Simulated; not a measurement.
Theory: DFT PBE, scalar-relativistic, plane waves, PAW. Settings: cutoff 420 eV, Γ-centred meshes spaced at most about 0.3 Å⁻¹, and about 0.25 Å⁻¹ or finer for metals (2π included), Gaussian smearing. No spin polarisation.

Each guess is relaxed in cell and atoms at zero pressure, on a coarse mesh first where it starts far from rest and then on a converged one. The steps can't lower the symmetry of the start, but it can rise. Energies are static (0 K, no zero-point motion).

This guess for LiHg isn't its lowest structure:

```yaml
crystal:
  lattice:
    - [3.31841, 0.00000, 0.00000]
    - [-1.65920, 2.87382, 0.00000]
    - [0.00000, 0.00000, 10.70495]
  atoms:
    - { symbol: Li, position: [0.66667, 0.33333, 0.62439] }
    - { symbol: Li, position: [0.33333, 0.66667, 0.37561] }
    - { symbol: Hg, position: [0.33333, 0.66667, 0.87078] }
    - { symbol: Hg, position: [0.66667, 0.33333, 0.12922] }
```

Q: What does it relax into?

A: P-3m1 at 25.5 Å³/atom → P-3m1 at 22.1 Å³/atom. Conventional cell: a = 3.295 Å, c = 9.379 Å. Around Li lie 3 Hg at 2.82 Å and 9 Li at 3.14–3.30 Å; Hg has 3 Li at 2.82 Å and 9 Hg at 3.30–3.32 Å.

```cif
data_structure
_symmetry_space_group_name_H-M 'P 1'
_symmetry_Int_Tables_number 1
_cell_length_a 3.2952
_cell_length_b 3.2952
_cell_length_c 9.3794
_cell_angle_alpha 90.000
_cell_angle_beta 90.000
_cell_angle_gamma 120.000
_cell_volume 88.20
loop_
_atom_site_label
_atom_site_type_symbol
_atom_site_fract_x
_atom_site_fract_y
_atom_site_fract_z
_atom_site_occupancy
Li1 Li 0.66667 0.33333 0.63313 1
Li2 Li 0.33333 0.66667 0.36687 1
Hg1 Hg 0.33333 0.66667 0.85510 1
Hg2 Hg 0.66667 0.33333 0.14490 1
```

Q: Compare it with the lowest LiHg structure at this level.

A: It lies 219 meV/atom above the lowest of the 7 forms computed, a structure that the Crystallography Open Database (COD) lists, of the caesium chloride type. Space group Pm-3m (No. 221), cubic, a = 3.339 Å. Li has 8 Hg at 2.89 Å and 6 Li at 3.34 Å; around Hg lie 8 Li at 2.89 Å and 6 Hg at 3.34 Å. That form has 18.6 Å³/atom and no gap on its mesh, nor has the guess's end. Counting all near atoms (those within 1.25 times the shortest distance at each site; a plus sign parts nearer from farther groups), the guess's end has Li 3+9, Hg 3+9 and the lowest form has Li 8+6, Hg 8+6.

Spin–orbit coupling, which can matter for Hg, is left out. Some types were kept out of the candidates beforehand, so the set may lack a known form.
